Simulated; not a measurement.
**What a trial cell of ZnF2 relaxes into**

These are results of an electronic-structure code, DFT PBE, scalar-relativistic, plane waves, PAW, not measurements. Cutoff 420 eV, Γ-centred k mesh, Gaussian smearing, no spin polarisation in the final step.

The start is a random cell of ZnF2 with space group Aem2 (No. 39), drawn with lower limits on the distances.

```yaml
crystal:
  lattice:
    - [4.44882, 0.00000, 0.00000]
    - [0.00000, 3.24015, 2.62228]
    - [0.00000, -3.24015, 2.62228]
  atoms:
    - { symbol: Zn, position: [0.50000, 0.16667, 0.16667] }
    - { symbol: Zn, position: [0.50000, 0.66667, 0.66667] }
    - { symbol: F, position: [0.87500, 0.41297, 0.23892] }
    - { symbol: F, position: [0.87500, 0.73892, 0.91297] }
    - { symbol: F, position: [0.12500, 0.91297, 0.73892] }
    - { symbol: F, position: [0.12500, 0.23892, 0.41297] }
```

Cell and atoms relax at zero pressure; the relaxation can't lower the symmetry of the start. After a coarse first stage the cell is made exact in the group found at 0.06 Å.

Formation energies are uncorrected and refer to the elements' standard structures at the same level (F₂ as a molecule).

Question: Describe the relaxed structure.

Answer: It ends in Cmme (No. 67). Conventional cell: a = 5.779 Å, b = 11.132 Å, c = 4.089 Å. Zn has 4 F at 1.95 Å; F has 2 Zn at 1.95 Å.

```cif
data_structure
_symmetry_space_group_name_H-M 'Cmme'
_symmetry_Int_Tables_number 67
_cell_length_a 5.7794
_cell_length_b 11.1321
_cell_length_c 4.0889
_cell_angle_alpha 90.000
_cell_angle_beta 90.000
_cell_angle_gamma 90.000
_cell_volume 263.07
loop_
_atom_site_label
_atom_site_type_symbol
_atom_site_symmetry_multiplicity
_atom_site_Wyckoff_symbol
_atom_site_fract_x
_atom_site_fract_y
_atom_site_fract_z
_atom_site_occupancy
Zn1 Zn 4 b 0.75000 0.00000 0.50000 1
F1 F 8 m 0.00000 0.08585 0.28136 1
```

Question: What are its volume, energy, density and gap?

Answer: The volume per atom is 21.9 Å³ and the density is 2.6 g/cm³. The energy over the elements is -2.098 eV/atom. The gap on the 6×6×6 mesh is 4.28 eV.

The final run used a 6×6×6 mesh on its 6-atom cell and 0.02 eV smearing. No dispersion correction is applied, so the spacing between layers, chains or molecules is poorly fixed, and with it the volume and density. A structure relaxed within its symmetry needn't be a true minimum. The steps took of the order of 8 core-minutes in all.